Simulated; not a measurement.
SiP5, before and after

The guess for SiP5 was proposed by analogy with related compounds (P-3m1, No. 164). Its size is a guess.

POSCAR.start

```
Si P
1.0
     3.45000    0.00000    0.00000
    -1.72500    2.98779    0.00000
     0.00000    0.00000   21.30000
Si P
2 10
Direct
  0.00000 0.00000 0.94500
  0.00000 0.00000 0.05500
  0.66667 0.33333 0.89400
  0.33333 0.66667 0.10600
  0.33333 0.66667 0.78100
  0.00000 0.00000 0.72400
  0.66667 0.33333 0.21900
  0.00000 0.00000 0.27600
  0.66667 0.33333 0.61100
  0.33333 0.66667 0.55400
  0.33333 0.66667 0.38900
  0.66667 0.33333 0.44600
```

Computed with an electronic-structure code, DFT PBE, scalar-relativistic, plane waves, PAW. Cutoff 420 eV, Gaussian smearing, Γ-centred meshes. Cell and atoms relax first on a coarse mesh, the cell is then made exact in the group found at 0.06 to 0.08 Å, and last on a converged mesh; the steps can't lower the symmetry of their start. No spin polarisation.

POSCAR.end

```
Si P
1.0
     3.43913    0.00000    0.00000
    -1.71956    2.97837    0.00000
     0.00000    0.00000   25.26648
Si P
2 10
Direct
  0.00000 0.00000 0.95351
  0.00000 0.00000 0.04649
  0.66667 0.33333 0.91195
  0.33333 0.66667 0.08805
  0.33333 0.66667 0.73838
  0.00000 0.00000 0.69248
  0.66667 0.33333 0.26162
  0.00000 0.00000 0.30752
  0.66667 0.33333 0.61796
  0.33333 0.66667 0.57201
  0.33333 0.66667 0.38204
  0.66667 0.33333 0.42799
```

The symmetry stays P-3m1 (No. 164). The volume per atom grows by 17.9 %, from 18.3 to 21.6 Å³. The shortest distance goes from 2.27 Å (Si–P) to 2.25 Å (Si–P). The ratio c/a of the conventional cell changes by a factor of 1.19.

```yaml
Volume_per_atom: 21.6 Å³
Density: 2.3 g/cm³
Energy_over_the_elements: −0.02 eV/atom
Gap_on_the_12×12×2_mesh_of_the_12-atom_cell: 0 eV (a metal)
```

Energies over the elements count from the elements' standard structures at the same level, with no fitted energy shifts. The references include black phosphorus. The formation energy is too near zero to say whether this cell lies below the elements.

The last run used Gaussian smearing of 0.10 eV. For metals, differences of a few meV/atom aren't resolved. No dispersion correction is applied, so the spacing and binding between layers, chains or molecules are poorly described. The reference form of P is held partly by dispersion forces, which this level lacks. A later test with randomly moved atoms came back to the same energy, though modes that don't fit the test's cell weren't probed.

Cost: 3 of the runs behind this (PBE cell relaxation; inputs of 12 atoms) needed 1.7 to 8.8 min of wall time each, on one thread of Intel Xeon at 2.5 GHz (Skylake/Cascade Lake). Launch command: `dft run input.yaml --threads 1 --pin off --max-ram 2560MiB --backend cpu --events-out ev --progress --plain --runs-dir out`. The hosts were shared with other jobs. The program was a development build.
